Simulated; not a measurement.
## VO2, a known structure type with other elements, at an estimated volume

```
CELL_PARAMETERS angstrom
4.49043 0.00000 0.00000
0.00000 4.49043 0.00000
0.00000 0.00000 2.95179
ATOMIC_POSITIONS crystal
V 0.00000 0.00000 0.00000
V 0.50000 0.50000 0.50000
O 0.30400 0.30400 0.00000
O 0.69600 0.69600 0.00000
O 0.80400 0.19600 0.50000
O 0.19600 0.80400 0.50000
```

Method: r2SCAN, with U = 7.98 eV and J = 0.56 eV on V d (all-electron-ortho-atomic projectors), spin-orbit coupling; PAW, plane waves to 500 eV, 4×4×6 Γ-centred mesh, fermi-dirac occupations (width 0.1 eV), atoms fixed.

The state carries no moments; the state need not be the lowest.

(1) Is the cell too large or too small?

(2) What happens at the Fermi level?

(3) Where is the largest force?

(4) How is the charge shared?

Origin: a known structure type with other elements, at an estimated volume, so it need not be a known compound. Caveats: the state breaks the symmetry of the cell; started without moments under time reversal, so no moment could form; the k mesh is coarse if the cell is a metal; atoms or cell far from equilibrium.

Results:

(1) The pressure is 4.7 GPa (compression positive), so with the atoms held at these fractions the cell would first expand; the forces are large, so a full relaxation may end otherwise. The principal stresses -1.8, 5.2, 10.8 GPa differ, so its shape would change too.

(2) It is a metal on this mesh, though the bands barely overlap, with about 0.33 states/eV a cell as the mean within 0.25 eV of the Fermi level, mostly V d (61 %) and O p (38 %).

(3) The largest is on O4 (and as large on other atoms): 2.61 eV/Å, components (1.85, 1.85, 0.00). It makes 0° with the line to a nearest neighbour, V1 at 1.93 Å, pointing towards it.

(4) Bader charges in e: V +2.21 to +2.48, O -1.17. In the mean V gives up most and O takes most.

Timing: the run behind this (6 atoms in its input) took 93 s (wall time) on 2 threads (processor not recorded). The program was a development build.
